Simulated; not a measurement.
The calculation used an electronic-structure code, DFT PBE, scalar-relativistic, plane waves, PAW. Settings: cutoff 420 eV, Γ-centred meshes spaced at most about 0.3 Å⁻¹, and about 0.25 Å⁻¹ or finer for metals (2π included), Gaussian smearing. No spin polarisation in the final relaxations.

These are static total energies at zero pressure.

Two relaxed structures of La₃HfO:

A.

```
La Hf O
1.0
     3.42643    0.00000    0.00000
     0.00000    4.67221    4.54452
     0.00000   -4.67221    4.54452
La Hf O
3 1 1
Direct
  0.50000 0.11693 0.76600
  0.50000 0.76600 0.11693
  0.00000 0.59472 0.59472
  0.50000 0.27550 0.27550
  0.00000 0.85384 0.85384
```

B.

```
La Hf O
1.0
     5.07927    0.00000    0.00000
     0.00000    5.07927    0.00000
     0.00000    0.00000    5.07927
La Hf O
3 1 1
Direct
  0.50000 0.00000 0.00000
  0.00000 0.50000 0.00000
  0.00000 0.00000 0.50000
  0.50000 0.50000 0.50000
  0.00000 0.00000 0.00000
```

Question: Which would you expect to be lower, and how large is the difference?

Answer: B is lower, by 0.34 eV/atom. A has space group Amm2 (No. 38), 29.1 Å³/atom and no gap on its mesh; B has the antiperovskite type, space group Pm-3m (No. 221), 26.2 Å³/atom and no gap. Counting Hf or La atoms around O (for each partner element, those within 1.25 times its shortest distance or 1.15 times the sum of covalent radii, where it is the nearest in units of that sum or under 1.3), A has O 5 and B has O 6. The denser one is the lower, and pressure would at first widen the difference. In A, La on a site of symmetry m has 2 O at 2.50 Å, 3 La at 3.28–3.43 Å, 2 Hf at 3.39–3.45 Å and 4 La at 3.75–3.94 Å; around Hf lie 6 La at 3.37–3.45 Å and 2 Hf at 3.43 Å; O is surrounded by 1 La at 2.36 Å and 4 La at 2.50 Å; 1 more site not described. In B, La is surrounded by 2 O at 2.54 Å, 4 Hf at 3.59 Å and 8 La at 3.59 Å; around Hf lie 12 La at 3.59 Å; around O lie 6 La at 2.54 Å. Both come from invented guesses.

Spin–orbit coupling, which can matter for Hf, is left out. A magnetic state wasn't ruled out in cells without spin, among them Amm2, Pm-3m. Cells relaxed within their symmetry can be saddle points.

The antiperovskite arrangement is clearly preferred over the Amm2 one, by 0.34 eV/atom. The main reason is probably that oxygen sits at the centre of a full La₆ octahedron, whereas in A it has only five La neighbours. The La–O bonds in B are somewhat longer, as expected when the same ionic attraction is shared among more cations. Packing probably contributes too: A takes up more volume yet squeezes some La pairs to 3.28–3.43 Å, while B spaces its metal atoms evenly at 3.59 Å.

The absence of a gap fits the electron count. Oxygen can take up only two of the many valence electrons, and Hf, unlike the p-block element in many antiperovskites, has no nearly filled p shell to accept the rest. These electrons should therefore occupy metallic bands of largely La and Hf d character. The preference for B doesn't establish that the compound can form, since separation into lanthanum oxide and the metals is a plausible competitor that wasn't compared.

Run times: of two of the runs behind this (PBE cell relaxation; inputs of 5 atoms), the shorter needed 2 min of wall time and the longer 12 min, on one thread of AMD EPYC (Zen 3). Launch command: `dft run input.yaml --threads 1 --pin off --max-ram 2560MiB --backend cpu --events-out ev --progress --plain --runs-dir out`. The hosts were shared, so the times are rough. The program was a development build.
